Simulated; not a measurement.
Write the native input for the program that does the following.

```yaml
Task: phonons
Functional: PBE
Potentials_or_basis: all-electron LAPW, scalar-relativistic
Cutoff: 409 eV (chosen from the basis error)
Basis_error_allowed: 0.002 eV/atom
k_mesh: 10 × 10 × 6
Occupations: fermi-dirac, width 0.05 eV
Spin: no spin polarisation
```

The system is CuO.

```xyz
4
Lattice="3.1795 0.0000 0.0000 -1.5898 2.7536 0.0000 0.0000 0.0000 4.4315" Properties=species:S:1:pos:R:3 pbc="T T T"
Cu    0.0000    0.0000    0.0000
Cu    0.0000    0.0000    2.2157
O     0.0000    1.8357    1.1079
O     1.5898    0.9179    3.3236
```

Measurements of this composition are mostly on another form, of space group No. 15.

These files were run (other wordings do the same):

input.yaml

```yaml
crystal:
  lattice:
    - [3.1795331, 0.0, 0.0]
    - [-1.58976655, 2.75355644, 0.0]
    - [0.0, 0.0, 4.43149073]
  atoms:
    - { symbol: Cu, position: [0.0, 0.0, 0.0] }
    - { symbol: Cu, position: [0.0, 0.0, 0.5] }
    - { symbol: O, position: [0.3333333333, 0.6666666667, 0.25] }
    - { symbol: O, position: [0.6666666667, 0.3333333333, 0.75] }
kpoints:
  mp_grid: { grid: [10, 10, 6] }
scf:
  occupations: { method: fermi_dirac, width: 0.05 }
hamiltonian:
  xc: pbe
  pseudopotentials: { kind: all_electron, lapw: { basis_error: 0.002 } }
output: {}
phonons:
  method: fd
  supercell: [1, 1, 1]
```

Potentials or basis: all-electron LAPW, scalar-relativistic.

The run is started by

```sh
$ dft run input.yaml --threads 2 --pin off --max-ram 6144MiB --backend cpu --events-out ev --progress --plain --runs-dir out
```

Results of the run:

- Band gap on the k mesh: none (metal or under the smearing width)
- Highest phonon frequency at Γ: 440 cm⁻¹
- Most unstable mode: 80i cm⁻¹

Caveat: a metal's response needs a denser mesh; some modes are imaginary; the run has no spin polarisation; semilocal functionals often make such compounds metallic where correlation or magnetic order opens a gap, which also shifts bond lengths.

Run time: 3.5 min on 2 threads of Arm Neoverse V2 (shared host), peak memory 1 GiB.
